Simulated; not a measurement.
The guess for C was made by a generator: 4-connected net of one element (P4_2/mmc, No. 131). Its size is a rough estimate.

```yaml
crystal:
  lattice:
    - [2.21234, 0.00000, 0.00000]
    - [0.00000, 2.21234, 0.00000]
    - [0.00000, 0.00000, 4.16996]
  atoms:
    - { symbol: C, position: [0.00000, 0.50000, 0.00000] }
    - { symbol: C, position: [0.50000, 0.00000, 0.50000] }
    - { symbol: C, position: [0.00000, 0.00000, 0.25000] }
    - { symbol: C, position: [0.00000, 0.00000, 0.75000] }
```

Method: DFT PBE, scalar-relativistic, plane waves, PAW. Cutoff 420 eV, Gaussian smearing, Γ-centred meshes. Cell and atoms relax first on a coarse mesh and then on a finer one. In between, the cell is made exact in the group found at 0.06 Å. In metals the finer mesh still leaves noise of several meV/atom or more. The steps can't lower the symmetry of their start. No spin polarisation in the relaxation; trial moments died out in a coarse test.

A guess keeps its type if space group and coordination stay and the shape of the cell changes little (axis ratios within about 15 %, angles within 6°); the volume may change.

Problem. Does it keep its structure type, or change into something else?

Solution. It keeps its type. The symmetry stays P4_2/mmc (No. 131). The volume per atom grows by 21.8 %, from 5.1 to 6.2 Å³. The shortest distance goes from 1.52 Å (C–C) to 1.60 Å (C–C). The ratio c/a of the conventional cell changes by a factor of 0.90. Counting neighbours within 15 % of an atom's shortest distance, the start has C 4 and the end C 4.

Energies count from the standard state of C at the same level.

Problem. At what energy does it end?

Solution. +2.08 eV/atom. It lies above the standard state, so it could only be metastable.

The last run used an 18×18×12 mesh (in the run's order of axes) for its 4-atom cell and Gaussian smearing of 0.10 eV. The reference form of C is held partly by dispersion forces, which this level lacks. A structure relaxed within its symmetry needn't be a true minimum.

Wall time of the runs with 4 atoms in the input, where recorded: PBE single point (3 runs), 1 to 3.6 s each; PBE cell relaxation (2 runs), 9.2 to 30 s each. They ran on one thread of AMD EPYC 7R43 (Zen 3). Launch command: `dft run input.yaml --threads 1 --pin off --max-ram 2048MiB --backend cpu --events-out ev --progress --plain --runs-dir out`. The times give a sense of scale, and aren't a controlled comparison. The hosts were shared, and the program was a development build.
